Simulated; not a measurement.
## Relaxing zirconium (fcc)

Level of theory: DFT, PBE, plane waves (420 eV) with PAW, scalar-relativistic.

k-point mesh 12×12×12, Fermi-Dirac smearing 0.05 eV, starting moments 1.00 μB. Cell and atoms relax.

Starting structure:

```yaml
crystal:
  lattice:
    - [0.0, 2.2663258114, 2.2663258114]
    - [2.2663258114, 0.0, 2.2663258114]
    - [2.2663258114, 2.2663258114, 0.0]
  atoms:
    - { symbol: Zr, position: [0.0, 0.0, 0.0], spin: 1.0 }
hamiltonian:
  xc: pbe
  pseudopotentials:
    kind: paw
    paw:
      Zr: "pseudopotentials/Zr.paw"
basis:
  ecutwfc: 420
  fft_grid_basis: typed
kpoints:
  mp_grid: { grid: [12, 12, 12], shift: [0, 0, 0] }
magnetization:
  spin_polarized: true
scf:
  occupations: { method: fermi_dirac, width: 0.05 }
relax:
  max_steps: 60
  f_tol: 0.01
  cell: {}
```

Q: The pressure at the start is -0.6 GPa. By how much does the volume change?

A: From 23.28 to 23.11 Å³ per atom, -0.7 %. The final cell has a = 4.522 Å.

Q: How much energy does the relaxation gain?

A: 0.3 meV per atom.

Path of the relaxation (the plane waves are chosen anew near the end, which can shift the energy a little):

```csv
step,E − E(final) (meV/atom),V (Å³/atom),P (GPa),max force (eV/Å)
0,0.34,23.281,-0.64,0.000
1,0.22,22.970,0.57,0.000
2,-0.02,23.115,-0.01,0.000
3,0.00,23.115,-0.01,0.000
```

Q: Which magnetic state does it end in?

A: non-magnetic.

Time and hardware: a run of the PBE relaxation behind this took 4.3 s (wall time) on 2 threads of Arm Neoverse V2, with a peak memory of 0.29 GiB. Command: `dft run input.yaml --threads 2 --pin off --max-ram 6144MiB --backend cpu --events-out ev --progress --plain --runs-dir out`. The host was shared with other jobs. The program was a development build.
